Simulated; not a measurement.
## HfCd2Cu, a cell with some sites substituted

```yaml
crystal:
  lattice:
    - [0.02091, 3.24568, 3.32691]
    - [3.32295, 0.00888, 3.33894]
    - [3.42883, 3.36360, -0.09701]
  atoms:
    - { symbol: Cd, position: [0.07002, 0.99905, 0.97893] }
    - { symbol: Cd, position: [0.72741, 0.74059, 0.74194] }
    - { symbol: Cu, position: [0.53679, 0.43350, 0.52882] }
    - { symbol: Hf, position: [0.24176, 0.36556, 0.20168] }
```

Level: r2SCAN, no spin polarisation; 500 eV; 5×5×5 (shifted by 0, 0.5, 0 steps) mesh; gaussian occupations (width 0.0762 eV); the program, fixed geometry.

Charges: Bader charges in e: Hf +1.36, Cd -0.57 to -0.13, Cu -0.66. In the mean Hf gives up most and Cu takes most.
Contacts: Cd–Hf at 2.44 Å: least valence density 0.56 e/Å³ and ELF 0.26 there. Cd–Cd at 2.52 Å: least valence density 0.42 e/Å³ and ELF 0.20 there. Cd–Cu at 2.67 Å: least valence density 0.26 e/Å³ and ELF 0.22 there. These are pseudo-fields; inside the PAW spheres they differ from the all-electron ones.
Formation energy: 0.43 eV an atom against the elements' usual phases (free molecules for gases, crystals otherwise, with no correction for O₂ or N₂), so at this geometry it isn't bound against them. Relaxing would lower it.
Electronic structure: It is a metal, with about 2.2 states/eV a cell as the mean within 0.25 eV of the Fermi level, mostly Hf d (61 %).

Origin: a cell with some sites substituted, so it need not be a known compound. Caveats: the k mesh is coarse if the cell is a metal; atoms or cell far from equilibrium.

The run behind this (4 atoms in its input) needed 1.9 min on 2 threads (processor not recorded). The program was a development build.
